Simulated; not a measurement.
MoTe₂ (2H monolayer) was relaxed with 5 functionals, cell and atoms free, the symmetry of the start kept (meshes: PBE 6×6×1, r2SCAN 12×12×1, PBEsol 12×12×1, LDA 12×12×1, HSE06 6×6×1). No spin polarisation and no zero-point or thermal motion.

The PBE result:
```cif
data_structure
_symmetry_space_group_name_H-M 'P 1'
_symmetry_Int_Tables_number 1
_cell_length_a 3.5551
_cell_length_b 3.5551
_cell_length_c 31.5342
_cell_angle_alpha 90.000
_cell_angle_beta 90.000
_cell_angle_gamma 120.000
_cell_volume 345.15
loop_
_atom_site_label
_atom_site_type_symbol
_atom_site_fract_x
_atom_site_fract_y
_atom_site_fract_z
_atom_site_occupancy
Mo1 Mo 0.33333 0.66667 0.28540 1
Te1 Te 0.66667 0.33333 0.34274 1
Te2 Te 0.66667 0.33333 0.22807 1
```
Two periodic directions, a and b.

In-plane lattice: a = 3.555 Å, b = 3.555 Å, γ = 120.0°; thickness between the outer nuclei 3.62 Å. Mo has 6 Te at 2.74 Å; Te has 3 Mo at 2.74 Å.

Task: How does the cell change with r2SCAN?

Result: a = 3.561 Å; the area differs by +0.4 % from PBE's. Mo is surrounded by 6 Te at 2.73 Å; Te is surrounded by 3 Mo at 2.73 Å.

Task: How does the cell change with LDA?

Result: a = 3.467 Å; the area differs by -4.9 % from PBE's. Mo is surrounded by 6 Te at 2.69 Å; Te is surrounded by 3 Mo at 2.69 Å.

Task: Held at the r2SCAN cell, what mean stress do LDA and PBE find, and does its sign point to their own minimum?

Result: Not in every case. LDA -3.62 N/m, and its relaxed area is -5.2 % from r2SCAN's; PBE +0.25 N/m, and its relaxed area is -0.4 % from r2SCAN's. Compression counts positive, so a positive stress asks for a larger cell. For PBE the signs differ: the stress is read with the atoms held, and they move too when that functional relaxes the cell.

Wall time of the runs with 3 atoms in the input: LDA single point, 6 s; PBE band structure, 8.6 s; PBE relaxation, 14 s; LDA relaxation, 27 s; PBEsol relaxation, 29 s; r2SCAN relaxation, 57 s; HSE06 relaxation, 7 min. They ran on 4 threads of Arm Neoverse V1. Launch command: `dft run input.yaml --threads 4 --pin off --max-ram 7372MiB --backend cpu --events-out ev --progress --plain --runs-dir out`. The times give a sense of scale, and aren't a controlled comparison. The hosts were shared, and the program was a development build.
